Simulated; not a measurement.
Level: PBE, no spin polarisation; 420 eV; 3×2×5 (shifted by 0, 0.5, 0.5 steps) mesh; fermi-dirac occupations (width 0.0343 eV); the program, fixed geometry.

Computed maps in the lattice plane spanned by a (left to right, 7.79 Å, 24 points from zero) and b (bottom to top, 9.96 Å, 26 points from zero), 90° apart, at height 0.262 along c. The fields are smooth PAW ones with compensation charges, not the true ones near nuclei.

Valence density. Digits on a logarithmic scale: 0 up to 0.03 e/Å³, each further digit a factor of 1.6, 9 from 1.3 e/Å³ up:
```
211222210000011356777643
100111100123333234555432
110000001346665432333322
332100002578998642222233
665320013689899752112345
987642114689589752113568
999753123579998742113689
379853223467876531013689
999753223344544210013589
887543444332221111012467
554445666542111111111234
222467888653222232210011
002578878764334444321000
002578748865567876531000
002478888765689999642000
001356777655799999852000
011234555444699999853100
122333332223589999642111
345554321112456776431112
468987532111234444321112
689999752101112233433334
799999853100011245665545
699999752000002467888655
579998642000002578888865
456665421000002578758865
333443320000002468888754
```

**Question.** The cell is BiSCl. Which atoms lie within 0.2 Å of this plane, and where (fractions of a and b)?

**Answer.** Bi at (0.13, 0.15), Bi at (0.63, 0.37), Cl at (0.51, 0.78), Cl at (0.01, 0.70), S at (0.78, 0.05), S at (0.28, 0.47). The whole cell:
```xyz
12
Lattice="7.7910 0.0240 0.0037 0.0308 9.9614 0.2076 0.0019 0.0841 3.9215" Properties=species:S:1:pos:R:3 pbc="T T T"
Bi    1.0524    1.4720    1.0571
Bi    6.7535    8.7033    3.1703
Bi    4.9401    3.7162    1.0729
Bi    2.7819    6.4580    3.0137
Cl    4.0116    7.8159    1.1153
Cl    3.9048    2.1547    3.1063
Cl    0.1326    6.9693    1.0989
Cl    7.7270    3.0907    3.0063
S     6.0556    0.4992    0.9248
S     1.8142    9.6574    3.1231
S     2.1877    4.6966    1.0631
S     5.6541    5.5144    2.9475
```

Origin: a strained cell with displaced atoms, so it need not be a known compound. Caveats: atoms or cell far from equilibrium.

Cost: the run behind this (12 atoms in its input) needed 59 s of wall time on 2 threads (processor not recorded). The program was a development build.
